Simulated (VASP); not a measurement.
# AlFe in VASP: work function with PBE

Aim: the work function of AlFe with PBE.

All numbers are computed with VASP 6.6.1; they aren't measurements. Logs are shortened: lines on timing, memory, paths and dates and some standing lists are left out, and cuts for length are marked.

**1. The structure**

The cell holds a slab with vacuum, 8 atoms: a = 2.868 Å, b = 4.056 Å, c = 28.084 Å, α = 90.00°, β = 90.00°, γ = 90.00°.

The cell was built by a generator and needn't be a form met in nature.

**2. Work function, PBE**

Input file INCAR:

```
ALGO = Normal
DIPOL = 0.5 0.5 0.500
EDIFF = 1E-6
ENCUT = 520
GGA = PE
IDIPOL = 3
ISIF = 2
ISMEAR = 1
KPAR = 2
LASPH = T
LCHARG = T
LDIPOL = T
LREAL = F
LVACPOTAV = T
LVHAR = T
LWAVE = F
NELM = 120
PREC = Accurate
SIGMA = 0.1
```

Input file KPOINTS:

```
k-points
0
Gamma
  13 10 1
```

Input file POSCAR:

```
AlFe                                    
1.0
    2.8682400000      0.0000000000      0.0000000000
    0.0000000000      4.0563038900      0.0000000000
    0.0000000000      0.0000000000     28.0844055900
  Fe              Al            
     4     4
Direct
     0.0000000000000000    0.0000000000000000    0.3938776440501062
     0.0000000000000000    0.5000000000000000    0.4633072202225795
     0.0000000000000000    0.0000000000000000    0.5366963797774200
     0.0000000000000000    0.5000000000000000    0.6061223559498937
     0.5000000000000000    0.5000000000000000    0.3896357635706313
     0.5000000000000000    0.0000000000000000    0.4650982880015389
     0.5000000000000000    0.5000000000000000    0.5349053119984608
     0.5000000000000000    0.0000000000000000    0.6103642364293689
```

Potentials or basis: VASP PAW PBE potentials, release 64 (Fe, Al).

The run is started by

```bash
cat potpaw_PBE.64/Fe/POTCAR potpaw_PBE.64/Al/POTCAR > POTCAR
mpirun -np 2 vasp_std > vasp.out
```

OUTCAR:

```text
EDIFF = 1E-6
   ENCUT = 520
   GGA = PE
   ISIF = 2
   ISMEAR = 1
   LASPH = T
   LREAL = F
   NELM = 120
   PREC = Accurate

 ion  position               nearest neighbor table
   1  0.000  0.000  0.394-   6 2.46   6 2.46   5 2.49   5 2.49   5 2.49   5 2.49   2 2.81   2 2.81

   2  0.000  0.500  0.463-   7 2.47   7 2.47   6 2.48   6 2.48   6 2.48   6 2.48   5 2.52   5 2.52
                             1 2.81   1 2.81   3 2.89   3 2.89
   3  0.000  0.000  0.537-   6 2.47   6 2.47   7 2.48   7 2.48   7 2.48   7 2.48   8 2.52   8 2.52
                             4 2.81   4 2.81   2 2.89   2 2.89
   4  0.000  0.500  0.606-   7 2.46   7 2.46   8 2.49   8 2.49   8 2.49   8 2.49   3 2.81   3 2.81

   5  0.500  0.500  0.390-   1 2.49   1 2.49   1 2.49   1 2.49   2 2.52   2 2.52   6 2.93   6 2.93

   6  0.500  0.000  0.465-   1 2.46   1 2.46   3 2.47   3 2.47   2 2.48   2 2.48   2 2.48   2 2.48
                             7 2.82   7 2.82   5 2.93   5 2.93
   7  0.500  0.500  0.535-   4 2.46   4 2.46   2 2.47   2 2.47   3 2.48   3 2.48   3 2.48   3 2.48
                             6 2.82   6 2.82   8 2.93   8 2.93
   8  0.500  0.000  0.610-   4 2.49   4 2.49   4 2.49   4 2.49   3 2.52   3 2.52   7 2.93   7 2.93

  LATTYP: Found a simple orthorhombic cell.
 ALAT       =     2.8682400000
 B/A-ratio  =     1.4142135560
 C/A-ratio  =     9.7915117250

  Lattice vectors:

 A1 = (   2.8682400000,   0.0000000000,   0.0000000000)
 A2 = (   0.0000000000,   4.0563038900,   0.0000000000)
 A3 = (   0.0000000000,   0.0000000000,  28.0844055900)

Analysis of symmetry for initial positions (statically):
=====================================================================
 Subroutine PRICEL returns:
 Original cell was already a primitive cell.

 Routine SETGRP: Setting up the symmetry group for a
 simple orthorhombic supercell.

 Subroutine GETGRP returns: Found  8 space group operations
 (whereof  4 operations were pure point group operations)
 out of a pool of  8 trial point group operations.

The static configuration has the point symmetry C_2v.
 The point group associated with its full space group is D_2h.

Analysis of symmetry for dynamics (positions and initial velocities):
=====================================================================
 Subroutine PRICEL returns:
 Original cell was already a primitive cell.

 Routine SETGRP: Setting up the symmetry group for a
 simple orthorhombic supercell.

 Subroutine GETGRP returns: Found  8 space group operations
 (whereof  4 operations were pure point group operations)
 out of a pool of  8 trial point group operations.

The dynamic configuration has the point symmetry C_2v.
 The point group associated with its full space group is D_2h.

 Subroutine INISYM returns: Found  8 space group operations
 (whereof  4 operations are pure point group operations),
 and found     1 'primitive' translations

----------------------------------------------------------------------------------------

                                     Primitive cell

  volume of cell :     326.7467

  direct lattice vectors                    reciprocal lattice vectors
     2.868240000  0.000000000  0.000000000     0.348645859  0.000000000  0.000000000
     0.000000000  4.056303890  0.000000000     0.000000000  0.246529853  0.000000000
     0.000000000  0.000000000 28.084405590     0.000000000  0.000000000  0.035606949

  length of vectors
     2.868240000  4.056303890 28.084405590     0.348645859  0.246529853  0.035606949

  position of ions in fractional coordinates (direct lattice)
     0.000000000  0.000000000  0.393877644
     0.000000000  0.500000000  0.463307220
     0.000000000  0.000000000  0.536696380
     0.000000000  0.500000000  0.606122356
     0.500000000  0.500000000  0.389635764
     0.500000000  0.000000000  0.465098288
     0.500000000  0.500000000  0.534905312
     0.500000000  0.000000000  0.610364236

  ion indices of the primitive-cell ions
   primitive index   ion index
                 1           1
                 2           2
                 3           3
                 4           4
                 5           5
                 6           6
                 7           7
                 8           8

----------------------------------------------------------------------------------------

 KPOINTS: k-points

Automatic generation of k-mesh.
 Grid dimensions read from file:
 generate k-points for:   13   10    1

 Generating k-lattice:

  Cartesian coordinates                     Fractional coordinates (reciprocal lattice)
     0.026818912  0.000000000  0.000000000     0.076923077  0.000000000  0.000000000
     0.000000000  0.024652985  0.000000000     0.000000000  0.100000000  0.000000000
     0.000000000  0.000000000  0.035606949     0.000000000  0.000000000  1.000000000

  Length of vectors
     0.026818912  0.024652985  0.035606949

  Shift w.r.t. Gamma in fractional coordinates (k-lattice)
     0.000000000  0.000000000  0.000000000

 Subroutine IBZKPT returns following result:
 ===========================================

 Found     42 irreducible k-points:

 Following reciprocal coordinates:
            Coordinates               Weight
  0.000000  0.000000  0.000000      1.000000
  0.076923  0.000000  0.000000      2.000000
  0.153846  0.000000  0.000000      2.000000
  0.230769  0.000000  0.000000      2.000000
  0.307692  0.000000  0.000000      2.000000
  0.384615  0.000000  0.000000      2.000000
[... 16 lines left out ...]
  0.076923  0.300000  0.000000      4.000000
  0.153846  0.300000  0.000000      4.000000
 [... further k-points ...]
   k-points           NKPTS =     42   k-points in BZ     NKDIM =     42   number of bands    NBANDS=     27
   number of dos      NEDOS =    301   number of ions     NIONS =      8
   total plane-waves  NPLWV = 151200
   dimension x,y,z NGX =    24 NGY =   30 NGZ =  210
   dimension x,y,z NGXF=    48 NGYF=   60 NGZF=  420
   ions per type =               4   4
   NGX,Y,Z   is equivalent  to a cutoff of  13.91, 12.30, 12.43 a.u.
   NGXF,Y,Z  is equivalent  to a cutoff of  27.82, 24.59, 24.86 a.u.
 SYSTEM =  unknown system
   PREC   = accura    normal or accurate (medium, high low for compatibility)
   ISTART =      0    job   : 0-new  1-cont  2-samecut
   ICHARG =      2    charge: 1-file 2-atom 10-const
   ISPIN  =      1    spin polarized calculation?
   LNONCOLLINEAR =      F non collinear calculations
   LSORBIT =      F    spin-orbit coupling
   LASPH  =      T    aspherical Exc in radial PAW
   ENCUT  =  520.0 eV  38.22 Ry    6.18 a.u.   5.33  7.54 52.22*2*pi/ulx,y,z
   NELM   =    120;   NELMIN=  2; NELMDL= -5     # of ELM steps
   EDIFF  = 0.1E-05   stopping-criterion for ELM
   LREAL  =      F    real-space projection
   EDIFFG = 0.1E-04   stopping-criterion for IOM
   NSW    =      0    number of steps for IOM
   IBRION =     -1    ionic relax: 0-MD 1-quasi-New 2-CG
   NFREE  =      0    steps in history (QN), initial steepest desc. (CG)
   ISIF   =      2    stress and relaxation
   ISYM   =      2    0-nonsym 1-usesym 2-fastsym
   POTIM  = 0.5000    time-step for ionic-motion
   TEBEG  =    0.0;   TEEND  =   0.0 temperature during run
   PSTRESS=    0.0 pullay stress
   NELECT =      44.0000    total number of electrons
   NUPDOWN=      -1.0000    fix difference up-down
   EMIN   =  10.00;   EMAX   =-10.00  energy-range for DOS
   EFERMI =   0.00;   METHOD = LEGACY
   ISMEAR =     1;   SIGMA  =   0.10  broadening in eV -4-tet -1-fermi 0-gaus
   EFERMI_NEDOS =   21; number of points for ismear=-14 and -15
   IALGO  =     38    algorithm
   IMIX   =      4    mixing-type and parameters
     AMIX     =   0.40;   BMIX     =  1.00
     AMIX_MAG =   1.60;   BMIX_MAG =  1.00
  volume/ion in A,a.u.               =      40.84       275.62
  Fermi-wavevector in a.u.,A,eV,Ry     =   0.839116  1.585699  9.580075  0.704116
  Thomas-Fermi vector in A             =   1.953282
   LORBIT       =      0    0 simple, 1 ext, 2 COOP (PROOUT), +10 PAW based schemes
   GGA     = PE    functional components
   LHFCALC =     F    Hartree Fock is set to
   AEXX    =    0.0000 exact exchange contribution
   IVDW    =     0    specifies the selected vdW correction
   LEPSILON=     F    determine dielectric tensor
   LRPA    =     F    only Hartree local field effects (RPA)
 non-spin polarized calculation
 Methfessel and Paxton  Order N= 1 SIGMA  =   0.10
  energy-cutoff  :      520.00
  volume of cell :      326.75
 maximum number of plane-waves:      8853
 NGX is ok and might be reduce to    24
   NGX = 11   NGY = 15   NGZ =105

 number of electron      43.9999974 magnetization

 dipolmoment           0.000000      0.000000     -0.000690 electrons x Angstroem

 Free energy of the ion-electron system (eV)
  ---------------------------------------------------
  ext. energy  EPLUGINS =         0.00000000
  ---------------------------------------------------
  free energy    TOTEN  =       -47.04979865 eV

  energy without entropy =      -47.04494733  energy(sigma->0) =      -47.04818154

 E-fermi :  -0.9352     XC(G=0):  -4.2821

 val. band max:       -0.9491363440   @ k =   0.0000   0.1000   0.0000
 cond. band min:      -0.9350396512   @ k =   0.2308   0.3000   0.0000
 fundamental gap:      0.0140966927
 Fermi energy:        -0.9352118383

 k-point     1 :       0.0000    0.0000    0.0000
  band No.  band energies     occupation
      1     -10.8164      2.00000
      2      -9.4484      2.00000
      3      -7.6470      2.00000
      4      -5.9874      2.00000
      5      -3.6800      2.00000
      6      -3.4217      2.00000
[... 19 lines left out ...]
     26      -0.8274     -0.06290
     27       0.6172     -0.00000

 k-point     2 :       0.0769    0.0000    0.0000
  band No.  band energies     occupation
      1     -10.7066      2.00000
      2      -9.3432      2.00000
      3      -7.5520      2.00000
      4      -5.9112      2.00000
      5      -3.5889      2.00000
      6      -3.3784      2.00000
[... 19 lines left out ...]
     26      -0.6527     -0.00048
     27       0.7722     -0.00000

 k-point     3 :       0.1538    0.0000    0.0000
  band No.  band energies     occupation
      1     -10.3799      2.00000
      2      -9.0309      2.00000
      3      -7.2723      2.00000
      4      -5.6898      2.00000
      5      -3.3625      2.00000
      6      -3.3372      2.00000
[... 19 lines left out ...]
     26      -0.1325     -0.00000
     27       1.2088      0.00000

 k-point     4 :       0.2308    0.0000    0.0000
  band No.  band energies     occupation
      1      -9.8443      2.00000
      2      -8.5223      2.00000
      3      -6.8256      2.00000
      4      -5.3456      2.00000
      5      -3.5759      2.00000
      6      -3.3991      2.00000
[... 19 lines left out ...]
     26       0.5327     -0.00000
     27       1.8559      0.00000
[... 516 lines left out ...]
      4      -6.8036      2.00000
      5      -5.3893      2.00000
      6      -4.8195      2.00000
[... 19 lines left out ...]
     26      -0.7474     -0.02322
     27       0.4962     -0.00000

 k-point    23 :       0.0769    0.3000    0.0000
  band No.  band energies     occupation
      1      -9.8821      2.00000
      2      -8.5411      2.00000
      3      -6.8473      2.00000
      4      -6.7274      2.00000
      5      -5.3039      2.00000
      6      -4.7275      2.00000
[... 19 lines left out ...]
     26      -0.6228     -0.00009
     27       0.5792     -0.00000

 k-point    24 :       0.1538    0.3000    0.0000
  band No.  band energies     occupation
      1      -9.5686      2.00000
      2      -8.2467      2.00000
      3      -6.6061      2.00000
      4      -6.5062      2.00000
      5      -5.0554      2.00000
      6      -4.4632      2.00000
[... 19 lines left out ...]
     26      -0.3650     -0.00000
     27       0.7428     -0.00000

 [... further k-points ...]
[... 5 lines left out ...]
  --------------------------------------------------------------------------------------
  -------------------------------------------------------------------------------------
  Total       -4.2005487     -3.3013846      0.0402742      0.0000000      0.0000000      0.0000000
  in kB      -20.5970677    -16.1880859      0.1974814      0.0000000      0.0000000      0.0000000
  external PRESSURE =     -12.1958907 kB  Pullay stress =       0.0000000 kB

 VOLUME and BASIS-vectors are now :
 -----------------------------------------------------------------------------
  energy-cutoff  :      520.00
  volume of cell :      326.75
      direct lattice vectors                 reciprocal lattice vectors
     2.868240000  0.000000000  0.000000000     0.348645859  0.000000000  0.000000000
     0.000000000  4.056303890  0.000000000     0.000000000  0.246529853  0.000000000
     0.000000000  0.000000000 28.084405590     0.000000000  0.000000000  0.035606949

 POSITION                                       TOTAL-FORCE (eV/Angst)
 -----------------------------------------------------------------------------------
      0.00000      0.00000     11.06182         0.000000      0.000000     -0.004953
      0.00000      2.02815     13.01171         0.000000      0.000000     -0.002778
      0.00000      0.00000     15.07280         0.000000      0.000000      0.002778
      0.00000      2.02815     17.02259         0.000000      0.000000      0.004953
      1.43412      2.02815     10.94269         0.000000      0.000000     -0.001128
      1.43412      0.00000     13.06201         0.000000      0.000000      0.000090
      1.43412      2.02815     15.02250         0.000000      0.000000     -0.000090
      1.43412      0.00000     17.14172         0.000000      0.000000      0.001128
 -----------------------------------------------------------------------------------
    total drift:                                0.000000      0.000000     -0.057924

  FREE ENERGIE OF THE ION-ELECTRON SYSTEM (eV)
  ---------------------------------------------------
  free  energy   TOTEN  =       -47.0497986530 eV

  energy  without entropy=      -47.0449473254  energy(sigma->0) =      -47.04818154

 vacuum level on the upper side and lower side of the slab         3.744         3.755
```

Wall time 3.9 min (2 MPI ranks of Intel Xeon 6975P-C (Granite Rapids), shared host); peak memory 0.58 GiB.

Results:

```yaml
Free_energy: -47.0498 eV
Largest_force: 0.005 eV/Å
Band_gap_on_the_k_mesh: none (metal or under the smearing width)
Work_function_of_the_upper_face: 4.68 eV
Work_function_of_the_lower_face: 4.69 eV
```

Forces in eV/Å, atoms in the order of the input:
```
Fe   0.000  0.000 -0.005
Fe   0.000  0.000 -0.003
Fe   0.000  0.000  0.003
Fe   0.000  0.000  0.005
Al   0.000  0.000 -0.001
Al   0.000  0.000  0.000
Al   0.000  0.000  0.000
Al   0.000  0.000  0.001
```

Spin polarisation is off, so any magnetic state and its effect on volume and gap are missing.
